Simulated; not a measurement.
# Li3ClO: the band gap up the ladder of functionals

One table from this session's results is given with a row withheld; the runs are named, their logs left out.

Code: an electronic-structure code. PAW datasets, plane waves. Note: simulated data, non-magnetic, for a generated structure that need not be the stable one.

## The system as given

The cell was relaxed beforehand with r2SCAN.

It is cubic, Pm-3m (No. 221); conventional cell a = 3.849 Å, 11.40 Å³ an atom. Near Cl stand 12 Li at 2.72 Å; near O stand 6 Li at 1.92 Å; near Li stand 2 O at 1.92 Å and 4 Cl at 2.72 Å.

Structure file:

```xyz
5
Lattice="3.8490 0.0000 0.0000 0.0000 3.8490 0.0000 0.0000 0.0000 3.8490" Properties=species:S:1:pos:R:3 pbc="T T T"
Cl    0.0000    0.0000    0.0000
O     1.9245    1.9245    1.9245
Li    1.9245    1.9245    0.0000
Li    1.9245    0.0000    1.9245
Li    0.0000    1.9245    1.9245
```

Set-up of the first run:

Contents of input.yaml:

```yaml
crystal:
  lattice:
    - [3.8490018754, 0.0, 0.0]
    - [0.0, 3.8490018754, 0.0]
    - [0.0, 0.0, 3.8490018754]
  atoms:
    - { symbol: Cl, position: [0.0, 0.0, 0.0] }
    - { symbol: O, position: [0.5, 0.5, 0.5] }
    - { symbol: Li, position: [0.5, 0.5, 0.0] }
    - { symbol: Li, position: [0.5, 0.0, 0.5] }
    - { symbol: Li, position: [0.0, 0.5, 0.5] }
kpoints:
  mp_grid: { grid: [6, 6, 6] }
  band_path:
    path:
      - [[0.0, 0.0, 0.0], [-3.291754646505e-51, 0.5, 5.83766477953e-35], [0.5, 0.5, 1.667904222723e-34], [0.0, 0.0, 0.0], [0.5, 0.5, 0.5], [-3.291754646505e-51, 0.5, 5.83766477953e-35]]
      - [[0.5, 0.5, 0.5], [0.5, 0.5, 1.667904222723e-34]]
    npoints: 10
hamiltonian:
  xc: pbe
scf:
  occupations: { method: fermi_dirac, width: 0.02 }
  n_extra_bands: 5
output:
  forces: true
  stress: true
  eigenvalues: true
```

The run is started by

```console
$ dft run input.yaml --threads 4 --pin off --max-ram 7372MiB --backend cpu --events-out ev --progress --plain --runs-dir out
```

Steps of the session up to this table: PBE band path; Single point with r2SCAN; HSE06; PBE0 at the same geometry; Single point with LDA; Single point with DDH-PBE0; r2SCANh.

One table of the session follows, with a row left open; its other results are not shown here.

| level | gap (eV) |
| --- | --- |
| PBE | 4.89 |
| r2SCAN | 5.61 |
| HSE06 | 6.43 |
| PBE0 | ? |
| LDA | 4.64 |
| DDH-PBE0 | 7.77 |
| r2SCANh | 6.41 |

Estimate the missing values for PBE0.

The run gave: gap (eV): 7.16. In the column «gap (eV)» it lies between HSE06 (6.43) and DDH-PBE0 (7.77).

Meshes: PBE 6×6×6, r2SCAN 6×6×6, HSE06 4×4×4, PBE0 4×4×4, LDA 6×6×6, DDH-PBE0 4×4×4, r2SCANh 4×4×4

In words: The gap runs from 4.64 eV (LDA) to 7.77 eV (DDH-PBE0). PBE reaches 76 % of the HSE06 value, and r2SCAN 87 %. PBE0 lies 0.73 eV above HSE06, which differs from it by screening the long-range exchange.

Caveats from the session: Warnings in the runs' records: stress exchange threshold loose, stress scf threshold loose.

Time and hardware: 7 timed runs behind this (inputs of 5 atoms) took 0.65 to 20 s of wall time each (median 16 s), on 4 threads of Intel Xeon Platinum 8259CL (Skylake/Cascade Lake). For example: LDA single point, 0.65 s; PBE band structure, 0.91 s; r2SCAN single point, 1.5 s; PBE0 single point, 16 s; HSE06 single point, 16 s; r2SCANh single point, 20 s. The times give a sense of scale, and aren't a controlled comparison. The hosts were shared, and the program was a development build.
